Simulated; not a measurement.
All numbers below come from DFT PBE, scalar-relativistic, plane waves, PAW. All cells share a 420 eV cutoff and Γ-centred k meshes spaced at most about 0.3 Å⁻¹ (about 0.25 or finer for metals, 2π included). No spin polarisation.

These are static total energies at zero pressure.

Two relaxed structures of Ga2N:

A.

```
CELL_PARAMETERS angstrom
0.00000 3.18290 4.95867
1.48399 0.00000 4.95867
1.48399 3.18290 0.00000
ATOMIC_POSITIONS crystal
Ga 0.36267 0.36267 0.63733
Ga 0.63733 0.63733 0.36267
N 0.00000 0.00000 0.00000
```

B.

```
CELL_PARAMETERS angstrom
3.15594 0.00000 0.00000
-1.57797 2.73313 0.00000
0.00000 0.00000 4.49704
ATOMIC_POSITIONS crystal
Ga 0.66667 0.33333 0.72881
Ga 0.33333 0.66667 0.27119
N 0.00000 0.00000 0.00000
```

Question: Which would you expect to be lower, and how large is the difference?

Answer: B is lower, by 185 meV/atom. A has space group Fmmm (No. 69), 15.6 Å³/atom and no gap on its mesh; B has the anti-cadmium iodide type, space group P-3m1 (No. 164), 12.9 Å³/atom and no gap. Counting N atoms around Ga (those within 1.25 times the shortest such distance or 1.15 times the sum of covalent radii), A has Ga 2 and B has Ga 3. Even the lower one lies +0.14 eV/atom against the reference forms of the elements (uncorrected), a margin that errors in the energy of the gaseous reference can exceed. Both come from invented guesses. The lowest form computed isn't among them: it has space group C222 (No. 21), 14.0 Å³/atom and lies 103 meV/atom below the best shown.

No dispersion correction is applied, so the spacing and binding between layers, chains or molecules are poorly described (Fmmm), and this can change margins and order among such cells. In Fmmm, P-3m1 an odd number of electrons in the primitive cell allows no gap without spin; a larger cell or a magnetic state could open one. Cells relaxed within their symmetry can be saddle points. Some types were kept out of the candidates beforehand, so the set may lack a known form.
